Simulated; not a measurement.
Input and output of a band-structure calculation on AlB3P4, ordered on the zincblende lattice (P-43m) with 8 atoms a cell (PBE). The geometry is the r2SCAN minimum.

```yaml
crystal:
  lattice:
    - [4.8030860836, 0.0, 0.0]
    - [0.0, 4.8030860836, 0.0]
    - [0.0, 0.0, 4.8030860836]
  atoms:
    - { symbol: B, position: [0.5, 0.0, 0.0] }
    - { symbol: P, position: [0.7678600624, 0.2321399376, 0.2321399376] }
    - { symbol: B, position: [0.0, 0.5, 0.0] }
    - { symbol: P, position: [0.2321399376, 0.7678600624, 0.2321399376] }
    - { symbol: B, position: [0.0, 0.0, 0.5] }
    - { symbol: P, position: [0.2321399376, 0.2321399376, 0.7678600624] }
    - { symbol: Al, position: [0.5, 0.5, 0.5] }
    - { symbol: P, position: [0.7678600624, 0.7678600624, 0.7678600624] }
kpoints:
  mp_grid: { grid: [6, 6, 6] }
  band_path:
    path:
      - [[0.0, 0.0, 0.0], [1.8652507236e-67, 0.5, -1.298164989441e-33], [0.5, 0.5, -1.585532271531e-33], [0.0, 0.0, 0.0], [0.5, 0.5, 0.5], [1.8652507236e-67, 0.5, -1.298164989441e-33]]
      - [[0.5, 0.5, 0.5], [0.5, 0.5, -1.585532271531e-33]]
    npoints: 10
hamiltonian:
  xc: pbe
scf:
  occupations: { method: fermi_dirac, width: 0.02 }
  n_extra_bands: 6
output:
  forces: true
  stress: true
  eigenvalues: true
```

The output follows, shortened, with numbered blanks.
```
Functional definition: PBE
Crystal: 8 atoms, lattice volume = 110.805 Å³
[1]
Bands: 22, of which v1, the nominal top of the filled ones, is band 16 counted from 1 (15 counted from 0)
Symmetry: 24 space group operations
Space group: P-43m (ITA 215)
[2]
preconditioner: auto → Resta (q_TF=auto, 2.218 Å⁻¹)  ε∞=5.5  [insulator: Δε(μ)=0.991 eV  σ=0.020 eV  ℏωp=20.0 eV]
SCF converged after 7 iterations
Free energy (F): -4029.717302 eV
Fermi energy:    8.562451 eV
--- Per-component energies (eV) ---
  E_band       = 62.183960
  E_kinetic    = 451.823791
  E_local      = -309.538567
  E_nonlocal   = 180.798183
  E_hartree    = 84.955267
  E_xc         = -383.818191
  E_vxc        = -388.607079
  E_paw        = -2981.071531
  E_vpaw       = -42.203134
  E_ewald      = -1072.866253
--- Forces (eV/Å), atoms counted from 1 ---
[3]
--- Stress (GPa, compression-positive) ---
[4]
```

Q: Fill in the blanks. They hold the stress, the forces, the count of irreducible k points, cutoff and plane waves at Γ.

A:
```
[1]
Basis set: ecut = 420 eV, 2109 PW (Γ)
[2]
k-points: 20 of 216 (time reversal used)
[3]
  atom   1  B       0.00000      0.00000      0.00000
  atom   2  P       0.09685    -0.09685    -0.09685
  atom   3  B       0.00000      0.00000      0.00000
  atom   4  P     -0.09685      0.09685    -0.09685
  atom   5  B       0.00000      0.00000      0.00000
  atom   6  P     -0.09685    -0.09685      0.09685
  atom   7  Al      0.00000      0.00000      0.00000
  atom   8  P       0.09685      0.09685      0.09685
[4]
        1.098972       0.000000       0.000000
        0.000000       1.098972       0.000000
        0.000000       0.000000       1.098972
  P = ⅓ Tr σ = 1.0990 GPa (10.990 kbar)
```

Levels along the path, in eV from the valence top (v1 is the last filled band, c1 the first empty one):
```
point  distance (1/Å)     v3     v2     v1    c1    c2    c3
    Γ            0.00   0.00   0.00   0.00  1.01  1.14  1.14
    ·            0.13  -0.23  -0.19  -0.19  1.01  1.19  1.40
    ·            0.26  -0.84  -0.64  -0.64  0.99  1.62  2.11
    ·            0.39  -1.66  -1.13  -1.13  1.09  2.01  2.52
    ·            0.52  -2.58  -1.54  -1.54  1.28  1.92  3.03
    X            0.65  -3.13  -1.71  -1.71  1.45  1.72  3.46
    ·            0.78  -2.85  -1.79  -1.72  1.72  1.99  3.51
    ·            0.92  -2.90  -1.73  -1.64  2.41  2.66  3.46
    ·            1.05  -2.85  -1.49  -1.47  3.09  3.30  3.42
    ·            1.18  -2.30  -1.31  -1.30  2.95  3.08  3.69
    M            1.31  -2.06  -1.23  -1.23  2.98  2.98  3.30
    ·            1.49  -2.45  -1.73  -0.98  2.52  3.65  3.74
    ·            1.68  -3.01  -2.06  -0.56  1.94  2.86  3.18
    ·            1.86  -2.01  -1.25  -0.23  1.48  1.81  2.17
    ·            2.05  -0.70  -0.39  -0.05  1.18  1.20  1.39
    Γ            2.23   0.00   0.00   0.00  1.01  1.14  1.14
    ·            2.46  -1.14  -0.22  -0.22  1.21  1.28  1.28
    ·            2.69  -3.05  -0.65  -0.65  1.64  1.77  1.77
    ·            2.91  -2.79  -0.95  -0.95  2.14  2.48  2.48
    ·            3.14  -1.69  -0.99  -0.99  2.33  2.83  2.83
    R            3.37  -0.89  -0.89  -0.89  2.27  2.27  2.27
    ·            3.55  -1.36  -1.05  -0.98  2.43  2.60  2.79
    ·            3.74  -1.98  -1.44  -1.20  2.62  3.11  3.46
    ·            3.92  -2.41  -1.83  -1.46  2.43  2.95  3.75
    ·            4.11  -2.73  -1.90  -1.65  1.89  2.20  3.57
    X            4.29  -3.13  -1.71  -1.71  1.45  1.72  3.46
    R            4.29  -0.89  -0.89  -0.89  2.27  2.27  2.27
    ·            4.36  -0.96  -0.91  -0.91  2.32  2.32  2.32
    ·            4.49  -1.44  -1.02  -1.02  2.63  2.63  2.70
    ·            4.62  -2.01  -1.12  -1.12  2.90  2.90  3.23
    ·            4.75  -2.04  -1.19  -1.19  2.98  2.98  3.44
    ·            4.88  -2.06  -1.23  -1.23  2.98  2.98  3.32
    M            4.95  -2.06  -1.23  -1.23  2.98  2.98  3.30
```

PBE gives an indirect gap of 0.98 eV, from Γ to Γ–X (0.33 of the way from Γ); the least direct gap is 1.01 eV at Γ. Edges are sought over the mesh and the listed points. With the atoms held, the mean pressure is +1.10 GPa (compression positive). The largest force is 0.17 eV/Å.

Command: `dft run input.yaml --threads 4 --pin off --max-ram 6451MiB --backend cpu --events-out ev --progress --plain --runs-dir out`. It took 3.9 s on 4 threads of Arm Neoverse V1 (shared host), load about 0.3 per core; peak host memory 0.38 GiB.

No spin polarisation. The prototype was imposed, so other structures may be more stable.
